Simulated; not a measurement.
Input and command of a plane-wave DFT calculation:

```yaml
crystal:
  lattice:
    - [0.0, 4.0852792879, 4.0852792879]
    - [4.0852792879, 0.0, 4.0852792879]
    - [4.0852792879, 4.0852792879, 0.0]
  atoms:
    - { symbol: Ge, position: [0.5, 0.5, 0.5] }
    - { symbol: Ge, position: [0.75, 0.75, 0.75] }
    - { symbol: Se, position: [0.125, 0.125, 0.125] }
    - { symbol: Se, position: [0.625, 0.125, 0.125] }
    - { symbol: Se, position: [0.125, 0.125, 0.625] }
    - { symbol: Se, position: [0.125, 0.625, 0.125] }
basis:
  ecutwfc: 420
kpoints:
  mp_grid: { grid: [8, 8, 8] }
hamiltonian:
  xc: pbe
scf:
  occupations: { method: gaussian, width: 0.1 }
output:
  forces: true
  stress: true
  eigenvalues: true
relax:
  adjacent_minimum: "off"
  f_tol: 0.01
  max_steps: 80
  cell: { stress_tol: 0.05 }
```

```bash
dft run input.yaml --threads 1 --pin off --max-ram 2560MiB --backend cpu --events-out ev --progress --plain --runs-dir out
```

Processor: Intel(R) Xeon(R) Platinum 8259CL CPU @ 2.50GHz (Skylake/Cascade Lake), 1 thread, on a host shared with other jobs.

Q: Estimate time, memory and problem size.

A: About 72 s on 1 thread of Intel(R) Xeon(R) Platinum 8259CL CPU @ 2.50GHz (Skylake/Cascade Lake), with other jobs on the host, peak memory 0.56 GiB. It solves 56 bands at 29 k points (the mesh reduced by the symmetry that the task leaves, which can be less than the crystal's) with about 2685 plane waves (on the last cell), in 25 SCF iterations over 4 ionic steps.
